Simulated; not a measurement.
Theory: DFT PBE, scalar-relativistic, plane waves, PAW. All cells share a 420 eV cutoff and Γ-centred k meshes spaced at most about 0.3 Å⁻¹ (about 0.25 or finer for metals, 2π included). No spin polarisation.

These are static total energies at zero pressure.

Task: Which of these relaxed structures of Ga2Ge3O is the lowest in energy?
A.

Space group P4/mmm (No. 123). a = 5.005 Å, b = 5.005 Å, c = 4.964 Å, α = 90.00°, β = 90.00°, γ = 90.00°
```csv
atom,site,symmetry,x,y,z
Ga,2f,mmm.,0.5000,0.0000,0.0000
Ge,2e,mmm.,0.5000,0.0000,0.5000
Ge,1b,4/mmm,0.0000,0.0000,0.5000
O,1a,4/mmm,0.0000,0.0000,0.0000
```

B.

Space group P6/mmm (No. 191). a = 5.432 Å, b = 5.432 Å, c = 8.095 Å, α = 90.00°, β = 90.00°, γ = 120.00°
| atom | site | symmetry | x | y | z |
| --- | --- | --- | --- | --- | --- |
| Ga | 2e | 6mm | 0.0000 | 0.0000 | 0.7457 |
| Ge | 3g | mmm | 0.5000 | 0.0000 | 0.5000 |
| O | 1b | 6/mmm | 0.0000 | 0.0000 | 0.5000 |

C.

Space group Cmmm (No. 65). a = 5.941 Å, b = 8.872 Å, c = 4.740 Å, α = 90.00°, β = 90.00°, γ = 90.00°
```csv
atom,site,symmetry,x,y,z
Ga,4f,..2/m,0.2500,0.2500,0.5000
Ge,4i,m2m,0.5000,0.2043,0.0000
Ge,2d,mmm,0.0000,0.0000,0.5000
O,2b,mmm,0.5000,0.0000,0.0000
```

D.

Space group P6/mmm (No. 191). a = 5.072 Å, b = 5.072 Å, c = 5.184 Å, α = 90.00°, β = 90.00°, γ = 120.00°
```tsv
atom	site	symmetry	x	y	z
Ga	2c	-6m2	0.3333	0.6667	0.0000
Ge	3g	mmm	0.5000	0.0000	0.5000
O	1a	6/mmm	0.0000	0.0000	0.0000
```

Result: C. The next of these, A, lies 159 meV/atom higher. A holds Ge–Ge nets (shortest 2.50 Å); D holds Ge–Ge nets (shortest 2.54 Å) (bonds between like non-metal atoms; other contacts aren't counted). All come from invented guesses. The lowest form computed isn't among them: it has space group P4mm (No. 99), 18.5 Å³/atom and lies 146 meV/atom below the best shown.

No dispersion correction is applied, so the spacing and binding between layers, chains or molecules are poorly described (P6/mmm at 34.5 Å³/atom), and this can change margins and order among such cells. Cells relaxed within their symmetry can be saddle points. Some types were kept out of the candidates beforehand, so the set may lack a known form.
